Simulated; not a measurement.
Strain and the gap of Li2S (antifluorite)

Li2S in the antifluorite structure, relaxed with r2SCAN in a PAW code. It is cubic, Fm-3m (No. 225); conventional cell a = 5.691 Å, 15.36 Å³ an atom. S has 8 Li at 2.46 Å; Li has 4 S at 2.46 Å.

The axes x, y and z are those of this cell:
```yaml
crystal:
  lattice:
    - [0.00000, 2.84529, 2.84529]
    - [2.84529, 0.00000, 2.84529]
    - [2.84529, 2.84529, 0.00000]
  atoms:
    - { symbol: S, position: [0.00000, 0.00000, 0.00000] }
    - { symbol: Li, position: [0.25000, 0.25000, 0.25000] }
    - { symbol: Li, position: [0.75000, 0.75000, 0.75000] }
```

Unstrained: PBE gives an indirect gap of 3.389 eV, from Γ to X; the least direct gap is 4.286 eV at Γ. r2SCAN gives an indirect gap of 3.874 eV, from Γ to X; the least direct gap is 4.958 eV at Γ. HSE06 gives an indirect gap of 4.335 eV, from Γ to X; the least direct gap is 5.342 eV at Γ. Meshes: PBE 8×8×8, r2SCAN 8×8×8, HSE06 6×6×6. Strains are changes of length per length, and xy shears are angles. After each strain the atoms were relaxed again with r2SCAN in this cell and within any symmetry left, so distortions that break it or need a larger cell weren't tested; points keep the names that they have in the unstrained zone. The values are computed, spin-unpolarised, and not measurements.

Changes of the least gap in eV (an overlap counts as a negative gap):

| strain | volume change (%) | space group | PBE | r2SCAN | HSE06 | energy rise, r2SCAN (meV/atom) |
| --- | --- | --- | --- | --- | --- | --- |
| xy shear, engineering strain (angle) +5.0 % | -0.1 | Immm | -0.111 | -0.117 | -0.112 | 4.3 |
| uniaxial -1.5 % along z | -1.5 | I4/mmm | -0.085 | -0.087 | -0.086 | 1.0 |
| isotropic -5.0 % on every length | -14.3 | Fm-3m | -0.143 | -0.137 | -0.137 | 53.0 |
| epitaxial -2.5 % in the xy plane, free normal strain +1.20 % | -3.8 | I4/mmm | -0.128 | -0.129 | -0.128 | 6.2 |
| uniaxial +3.0 % along [111] | +3.0 | R-3m | -0.017 | -0.020 | -0.019 | 3.6 |

Xy shear, engineering strain (angle) +5.0 %. HSE06: the gap goes from 4.335 to 4.223 eV (-0.112 eV); with r2SCAN the top three valence levels at Γ, degenerate before, become 1+1+1 from the top over 192 meV. Stress change with r2SCAN, compression positive: xx +0.09, yy +0.09, zz +0.08, xy -1.80 GPa.

Uniaxial -1.5 % along z, other directions held. HSE06: the gap goes from 4.335 to 4.249 eV (-0.086 eV); the X points, equivalent before, split by 65 meV, and the conduction bottom lies at those like (1/2, 1/2, 0); with r2SCAN the top three valence levels at Γ, degenerate before, become 1+2 from the top over 50 meV. Stress change with r2SCAN, compression positive: xx +0.31, yy +0.31, zz +1.35 GPa.

Isotropic -5.0 % on every length. HSE06: the gap goes from 4.335 to 4.198 eV (-0.137 eV). Stress change with r2SCAN, compression positive: xx +8.78, yy +8.78, zz +8.78 GPa. For HSE06, dE_g/d ln V = 0.9 eV over this step.

Epitaxial -2.5 % in the xy plane, free normal strain +1.20 %. HSE06: the gap goes from 4.335 to 4.207 eV (-0.128 eV); with r2SCAN the top three valence levels at Γ, degenerate before, become 2+1 from the top over 138 meV. Stress change with r2SCAN, compression positive: xx +2.65, yy +2.65, zz -0.05 GPa.

Uniaxial +3.0 % along [111], other directions held. HSE06: the gap goes from 4.335 to 4.317 eV (-0.019 eV); with r2SCAN the top three valence levels at Γ, degenerate before, become 2+1 from the top over 100 meV. Stress change with r2SCAN, compression positive: xx -1.15, yy -1.15, zz -1.15, xy -0.65, xz -0.65, yz -0.65 GPa.

The meshes of the hybrids are coarse, so their gaps aren't converged to the digits shown.

The splittings at Γ are without spin-orbit coupling, which regroups them where it is of like size.

Wall time of the runs with 3 atoms in the input: PBE single point (6 runs), 0.42 to 1 s each; r2SCAN single point (6 runs), 0.92 to 2 s each; HSE06 single point (6 runs), 12 to 22 s each. They ran on 4 threads of Arm Neoverse V2. Launch command: `dft run input.yaml --threads 4 --pin off --max-ram 4608MiB --backend cpu --events-out ev --progress --plain --runs-dir out`. This isn't a like-for-like benchmark. The hosts were shared with other jobs. The program was a development build.
